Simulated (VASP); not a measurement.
# AlIn7As8 (F-43m) in VASP: band structure with PBEsol

Aim: the band structure of AlIn7As8 with PBEsol.

Everything below comes from runs of VASP 6.6.1. Logs are shortened: lines on timing, memory, paths and dates and some standing lists are left out, and cuts for length are marked.

### 1 Starting point

It takes space group F-43m (No. 216, cubic). Conventional cell: a = 12.076 Å, b = 12.076 Å, c = 12.076 Å, α = 90.00°, β = 90.00°, γ = 90.00°. Around Al (site symmetry -43m) lie 4 As at 2.51 Å. Around In (site symmetry 2mm) lie 4 As at 2.62 to 2.65 Å. In (site symmetry -43m) has 4 As at 2.61 Å as nearest neighbours. As (site symmetry 3m) has 1 Al at 2.51 Å and 3 In at 2.65 Å as nearest neighbours. As (site symmetry 3m) has 4 In at 2.61 to 2.62 Å as nearest neighbours.

The cell was built by a generator and needn't be a form met in nature.

### 2 Band structure, PBEsol

Contents of INCAR:

```
PREC     = Accurate       # precision mode
ENCUT    = 520            # plane-wave cutoff, eV
EDIFF    = 1E-6           # SCF threshold, eV
ISMEAR   = 0              # smearing method
SIGMA    = 0.03           # smearing width, eV
LREAL    = F              # projectors in reciprocal space
LASPH    = T              # aspherical terms in the spheres
NELM     = 80             # most SCF steps
ALGO     = Normal         # electronic algorithm
ISIF     = 2              # what is computed and relaxed
LWAVE    = F              # write WAVECAR
LCHARG   = F              # write CHGCAR
GGA      = PS             # functional
NBANDS   = 81             # bands
ICORELEVEL= 1            
KPAR     = 4
```

Contents of KPOINTS:

```
Automatic mesh
0
Gamma
  6 6 6
```

Contents of POSCAR:

```
AlIn7As8                                
1.0
   -6.0377968210      0.0000000000      6.0377968210
   -6.0377968210     -6.0377968210     -0.0000000000
   -0.0000000000     -6.0377968210      6.0377968210
  Al              In              As            
     1     7     8
Direct
     0.0000000000000000    0.5000000000000000    0.0000000000000000
     0.0006674502473579    0.9993325497526421    0.0006674502473579
     0.0006674502473579    0.5006674502473579    0.4993325497526421
     0.0006674502473579    0.9993325497526421    0.4993325497526421
     0.4993325497526421    0.5006674502473579    0.0006674502473579
     0.4993325497526421    0.9993325497526421    0.0006674502473579
     0.4993325497526421    0.5006674502473579    0.4993325497526421
     0.5000000000000000    0.0000000000000000    0.5000000000000000
     0.1199352109152333    0.1401943672543071    0.1199352109152333
     0.1199352109152333    0.6199352109152334    0.1199352109152333
     0.1250251053004146    0.1249916315665308    0.6249916315665308
     0.1199352109152333    0.6199352109152334    0.6401943672543070
     0.6249916315665308    0.1249916315665308    0.1250251053004146
     0.6401943672543070    0.6199352109152334    0.1199352109152333
     0.6249916315665308    0.1249916315665308    0.6249916315665308
     0.6249916315665308    0.6250251053004146    0.6249916315665308
```

Contents of KPOINTS_OPT:

```
explicit points
6
Reciprocal
 0.0000000000  0.0000000000  0.0000000000 1
 0.3750000000  0.3750000000  0.7500000000 1
 0.5000000000  0.5000000000  0.5000000000 1
 0.6250000000  0.2500000000  0.6250000000 1
 0.5000000000  0.2500000000  0.7500000000 1
 0.5000000000  0.0000000000  0.5000000000 1
```

Potentials or basis: VASP PAW PBE potentials, release 64 (Al, In_d, As).

The run is started by

```bash
$ cat potpaw_PBE.64/Al/POTCAR potpaw_PBE.64/In_d/POTCAR potpaw_PBE.64/As/POTCAR > POTCAR
$ mpirun -np 4 vasp_std > vasp.out
```

OUTCAR:

```text
PREC = Accurate
   ENCUT = 520
   EDIFF = 1E-6
   ISMEAR = 0
   LREAL = F
   LASPH = T
   NELM = 80
   ISIF = 2
   GGA = PS

 ion  position               nearest neighbor table
   1  0.000  0.500  0.000-   9 2.51  10 2.51  12 2.51  14 2.51
   2  0.001  0.999  0.001-  11 2.62  13 2.62   9 2.65  10 2.65
   3  0.001  0.501  0.499-  11 2.62  16 2.62  12 2.65  10 2.65
   4  0.001  0.999  0.499-  15 2.62  11 2.62  12 2.65   9 2.65
   5  0.499  0.501  0.001-  13 2.62  16 2.62  14 2.65  10 2.65
   6  0.499  0.999  0.001-  15 2.62  13 2.62  14 2.65   9 2.65
[... 8 lines left out ...]
  15  0.625  0.125  0.625-   8 2.61   6 2.62   7 2.62   4 2.62
  16  0.625  0.625  0.625-   8 2.61   5 2.62   3 2.62   7 2.62

  LATTYP: Found a face centered cubic cell.
 ALAT       =    12.0755936420

  Lattice vectors:

 A1 = (  -6.0377968210,   0.0000000000,   6.0377968210)
 A2 = (  -6.0377968210,  -6.0377968210,   0.0000000000)
 A3 = (   0.0000000000,  -6.0377968210,   6.0377968210)

Analysis of symmetry for initial positions (statically):
=====================================================================
 Subroutine PRICEL returns:
 Original cell was already a primitive cell.

 Routine SETGRP: Setting up the symmetry group for a
 face centered cubic supercell.

 Subroutine GETGRP returns: Found 24 space group operations
 (whereof  4 operations were pure point group operations)
 out of a pool of 48 trial point group operations.

The static configuration has the point symmetry C_2v.
 The point group associated with its full space group is T_d .

Analysis of symmetry for dynamics (positions and initial velocities):
=====================================================================
 Subroutine PRICEL returns:
 Original cell was already a primitive cell.

 Routine SETGRP: Setting up the symmetry group for a
 face centered cubic supercell.

 Subroutine GETGRP returns: Found 24 space group operations
 (whereof  4 operations were pure point group operations)
 out of a pool of 48 trial point group operations.

The dynamic configuration has the point symmetry C_2v.
 The point group associated with its full space group is T_d .

 Subroutine INISYM returns: Found 24 space group operations
 (whereof  4 operations are pure point group operations),
 and found     1 'primitive' translations

----------------------------------------------------------------------------------------

                                     Primitive cell

  volume of cell :     440.2157

  direct lattice vectors                    reciprocal lattice vectors
    -6.037796821  0.000000000  6.037796821    -0.082811664  0.082811664  0.082811664
    -6.037796821 -6.037796821  0.000000000    -0.082811664 -0.082811664 -0.082811664
     0.000000000 -6.037796821  6.037796821     0.082811664 -0.082811664  0.082811664

  length of vectors
     8.538734151  8.538734151  8.538734151     0.143434009  0.143434009  0.143434009

  position of ions in fractional coordinates (direct lattice)
     0.000000000  0.500000000  0.000000000
     0.000667450  0.999332550  0.000667450
     0.000667450  0.500667450  0.499332550
     0.000667450  0.999332550  0.499332550
     0.499332550  0.500667450  0.000667450
     0.499332550  0.999332550  0.000667450
[... 8 lines left out ...]
     0.624991632  0.124991632  0.624991632
     0.624991632  0.625025105  0.624991632

  ion indices of the primitive-cell ions
   primitive index   ion index
                 1           1
                 2           2
                 3           3
                 4           4
                 5           5
                 6           6
[... 8 lines left out ...]
                15          15
                16          16

----------------------------------------------------------------------------------------

 KPOINTS: Automatic mesh

Automatic generation of k-mesh.
[... 24 lines left out ...]
  0.166667  0.000000  0.000000      8.000000
  0.333333  0.000000  0.000000      8.000000
  0.500000  0.000000  0.000000      4.000000
  0.166667  0.166667  0.000000      6.000000
  0.333333  0.166667  0.000000     24.000000
[... 8 lines left out ...]
 -0.333333  0.333333  0.166667     24.000000
 -0.333333  0.500000  0.166667     12.000000
   k-points           NKPTS =     16   k-points in BZ     NKDIM =     16   number of bands    NBANDS=     81
   number of dos      NEDOS =    301   number of ions     NIONS =     16
   total plane-waves  NPLWV = 262144
   dimension x,y,z NGX =    64 NGY =   64 NGZ =   64
   dimension x,y,z NGXF=   128 NGYF=  128 NGZF=  128
   ions per type =               1   7   8
   NGX,Y,Z   is equivalent  to a cutoff of  12.46, 12.46, 12.46 a.u.
   NGXF,Y,Z  is equivalent  to a cutoff of  24.92, 24.92, 24.92 a.u.
 SYSTEM =  unknown system
   PREC   = accura    normal or accurate (medium, high low for compatibility)
   ISTART =      0    job   : 0-new  1-cont  2-samecut
   ICHARG =      2    charge: 1-file 2-atom 10-const
   ISPIN  =      1    spin polarized calculation?
   LNONCOLLINEAR =      F non collinear calculations
   LSORBIT =      F    spin-orbit coupling
   LASPH  =      T    aspherical Exc in radial PAW
   ENCUT  =  520.0 eV  38.22 Ry    6.18 a.u.  15.88 15.88 15.88*2*pi/ulx,y,z
   NELM   =     80;   NELMIN=  2; NELMDL= -5     # of ELM steps
   EDIFF  = 0.1E-05   stopping-criterion for ELM
   LREAL  =      F    real-space projection
[... 7 lines left out ...]
   TEBEG  =    0.0;   TEEND  =   0.0 temperature during run
   PSTRESS=    0.0 pullay stress
   NELECT =     134.0000    total number of electrons
   NUPDOWN=      -1.0000    fix difference up-down
   EMIN   =  10.00;   EMAX   =-10.00  energy-range for DOS
   EFERMI =   0.00;   METHOD = LEGACY
   ISMEAR =     0;   SIGMA  =   0.03  broadening in eV -4-tet -1-fermi 0-gaus
   EFERMI_NEDOS =   21; number of points for ismear=-14 and -15
   IALGO  =     38    algorithm
   IMIX   =      4    mixing-type and parameters
     AMIX     =   0.40;   BMIX     =  1.00
     AMIX_MAG =   1.60;   BMIX_MAG =  1.00
  volume/ion in A,a.u.               =      27.51       185.67
  Fermi-wavevector in a.u.,A,eV,Ry     =   1.101255  2.081070 16.500640  1.212763
  Thomas-Fermi vector in A             =   2.237679
   LORBIT       =      0    0 simple, 1 ext, 2 COOP (PROOUT), +10 PAW based schemes
   GGA     = PS    functional components
   LHFCALC =     F    Hartree Fock is set to
   AEXX    =    0.0000 exact exchange contribution
   IVDW    =     0    specifies the selected vdW correction
   LEPSILON=     F    determine dielectric tensor
   LRPA    =     F    only Hartree local field effects (RPA)
 non-spin polarized calculation
 Gauss-broadening in eV      SIGMA  =   0.03
  energy-cutoff  :      520.00
  volume of cell :      440.22
 maximum number of plane-waves:     11935
   NGX = 31   NGY = 31   NGZ = 31

 number of electron     133.9999945 magnetization

 Free energy of the ion-electron system (eV)
  ---------------------------------------------------
  ext. energy  EPLUGINS =         0.00000000
  ---------------------------------------------------
  free energy    TOTEN  =       -69.37756072 eV

  energy without entropy =      -69.37734561  energy(sigma->0) =      -69.37745317

 the core state eigenenergies are
   1-  1s  -1502.2079  2s    -99.3434  2p    -60.8066
   2-  1s -27739.3369  2s  -4145.8564  2p  -3719.8384  3s   -779.7728  3p   -640.3274
       3d   -424.0006  4s   -111.0277  4p    -69.4970
   3-  1s -27739.3369  2s  -4145.8564  2p  -3719.8384  3s   -779.7728  3p   -640.3274
       3d   -424.0006  4s   -111.0277  4p    -69.4970
   4-  1s -27739.3369  2s  -4145.8564  2p  -3719.8384  3s   -779.7728  3p   -640.3274
       3d   -424.0006  4s   -111.0277  4p    -69.4970
   5-  1s -27739.3369  2s  -4145.8564  2p  -3719.8384  3s   -779.7728  3p   -640.3274
       3d   -424.0006  4s   -111.0277  4p    -69.4970
   6-  1s -27739.3369  2s  -4145.8564  2p  -3719.8384  3s   -779.7728  3p   -640.3274
       3d   -424.0006  4s   -111.0277  4p    -69.4970
   7-  1s -27739.3369  2s  -4145.8564  2p  -3719.8384  3s   -779.7728  3p   -640.3274
       3d   -424.0006  4s   -111.0277  4p    -69.4970
   8-  1s -27739.2686  2s  -4145.7936  2p  -3719.7750  3s   -779.7132  3p   -640.2677
       3d   -423.9409  4s   -110.9736  4p    -69.4436
   9-  1s -11707.6687  2s  -1476.2438  2p  -1293.0712  3s   -180.1819  3p   -123.5606
       3d    -30.5848
  10-  1s -11707.6687  2s  -1476.2438  2p  -1293.0712  3s   -180.1819  3p   -123.5606
       3d    -30.5848
  11-  1s -11707.5574  2s  -1476.1406  2p  -1292.9669  3s   -180.0966  3p   -123.4761
       3d    -30.5029
  12-  1s -11707.6687  2s  -1476.2438  2p  -1293.0712  3s   -180.1819  3p   -123.5606
       3d    -30.5848
  13-  1s -11707.5574  2s  -1476.1406  2p  -1292.9669  3s   -180.0966  3p   -123.4761
       3d    -30.5029
  14-  1s -11707.6687  2s  -1476.2438  2p  -1293.0712  3s   -180.1819  3p   -123.5606
       3d    -30.5848
  15-  1s -11707.5574  2s  -1476.1406  2p  -1292.9669  3s   -180.0966  3p   -123.4761
       3d    -30.5029
  16-  1s -11707.5574  2s  -1476.1406  2p  -1292.9669  3s   -180.0966  3p   -123.4761
       3d    -30.5029

 E-fermi :   4.1351     XC(G=0):  -9.2018

 val. band max:        4.1259116173   @ k =   0.0000   0.0000   0.0000
 cond. band min:       4.9479146757   @ k =   0.1667   0.0000   0.0000
 fundamental gap:      0.8220030584
 Fermi energy:         4.1350715293

 k-point     1 :       0.0000    0.0000    0.0000
  band No.  band energies     occupation
      1     -10.2842      2.00000
      2     -10.2842      2.00000
      3     -10.2842      2.00000
      4     -10.2463      2.00000
      5     -10.1924      2.00000
      6     -10.1924      2.00000
[... 1301 lines left out ...]
     78       7.9446      0.00000
     79       8.0771      0.00000
 [bands above 79 left out]

------------------------ aborting loop because EDIFF is reached ----------------------------------------

  FORCE on cell =-STRESS in cart. coord.  units (eV):
  Direction    XX          YY          ZZ          XY          YZ          ZX
  --------------------------------------------------------------------------------------
  -------------------------------------------------------------------------------------
  Total       -0.0495688     -0.0495688     -0.0495688     -0.0000000     -0.0000000      0.0000000
  in kB       -0.1804070     -0.1804070     -0.1804070     -0.0000000     -0.0000000      0.0000000
  external PRESSURE =      -0.1804070 kB  Pullay stress =       0.0000000 kB

 VOLUME and BASIS-vectors are now :
 -----------------------------------------------------------------------------
  energy-cutoff  :      520.00
  volume of cell :      440.22
      direct lattice vectors                 reciprocal lattice vectors
    -6.037796821  0.000000000  6.037796821    -0.082811664  0.082811664  0.082811664
    -6.037796821 -6.037796821  0.000000000    -0.082811664 -0.082811664 -0.082811664
     0.000000000 -6.037796821  6.037796821     0.082811664 -0.082811664  0.082811664

 POSITION                                       TOTAL-FORCE (eV/Angst)
 -----------------------------------------------------------------------------------
     -3.01890     -3.01890      0.00000        -0.000000     -0.000000      0.000000
     -6.03780     -6.03780      0.00806        -0.000000     -0.000000      0.000665
     -3.02696     -6.03780      3.01890        -0.000665     -0.000000      0.000000
     -6.03780     -9.04864      3.01890        -0.000000      0.000665      0.000000
     -6.03780     -3.02696      3.01890        -0.000000     -0.000665      0.000000
     -9.04864     -6.03780      3.01890         0.000665     -0.000000      0.000000
[... 8 lines left out ...]
     -4.52825     -4.52825      7.54714        -0.001784     -0.001784      0.001784
     -7.54735     -7.54735      7.54714         0.001784      0.001784      0.001784
 -----------------------------------------------------------------------------------
    total drift:                                0.000001      0.000001     -0.000001

  FREE ENERGIE OF THE ION-ELECTRON SYSTEM (eV)
  ---------------------------------------------------
  free  energy   TOTEN  =       -69.3775607208 eV

  energy  without entropy=      -69.3773456103  energy(sigma->0) =      -69.37745317
```

It took 5.9 min on 4 MPI ranks of Intel Xeon Platinum 8488C (Sapphire Rapids), shared host; peak memory 0.92 GiB.

What came out:

| Property | Result |
| --- | --- |
| Free energy | -69.3776 eV |
| Pressure | 0.0 GPa |
| Largest force | 0.003 eV/Å |
| Band gap along the path | none (metal or under the smearing width) |

Forces in eV/Å, atoms in the order of the input:
```
Al   0.000  0.000  0.000
In   0.000  0.000  0.001
In  -0.001  0.000  0.000
In   0.000  0.001  0.000
In   0.000 -0.001  0.000
In   0.001  0.000  0.000
In   0.000  0.000 -0.001
In   0.000  0.000  0.000
As  -0.001 -0.001 -0.001
As   0.001  0.001 -0.001
As   0.002 -0.002 -0.002
As   0.001 -0.001  0.001
As  -0.002  0.002 -0.002
As  -0.001  0.001  0.001
As  -0.002 -0.002  0.002
As   0.002  0.002  0.002
```

Core levels (eV, on the scale of the bands):
```csv
atom,levels
1 Al,"1s -1502.2, 2s -99.3, 2p -60.8"
2 In,"1s -27739.3, 2s -4145.9, 2p -3719.8, 3s -779.8, 3p -640.3, 3d -424.0, 4s -111.0, 4p -69.5"
3 In,"1s -27739.3, 2s -4145.9, 2p -3719.8, 3s -779.8, 3p -640.3, 3d -424.0, 4s -111.0, 4p -69.5"
4 In,"1s -27739.3, 2s -4145.9, 2p -3719.8, 3s -779.8, 3p -640.3, 3d -424.0, 4s -111.0, 4p -69.5"
5 In,"1s -27739.3, 2s -4145.9, 2p -3719.8, 3s -779.8, 3p -640.3, 3d -424.0, 4s -111.0, 4p -69.5"
6 In,"1s -27739.3, 2s -4145.9, 2p -3719.8, 3s -779.8, 3p -640.3, 3d -424.0, 4s -111.0, 4p -69.5"
```

Caveat: the PAW data sets were made with another functional, which shifts forces and pressure a little; spin-orbit coupling is left out, which moves the levels of the heavy elements.
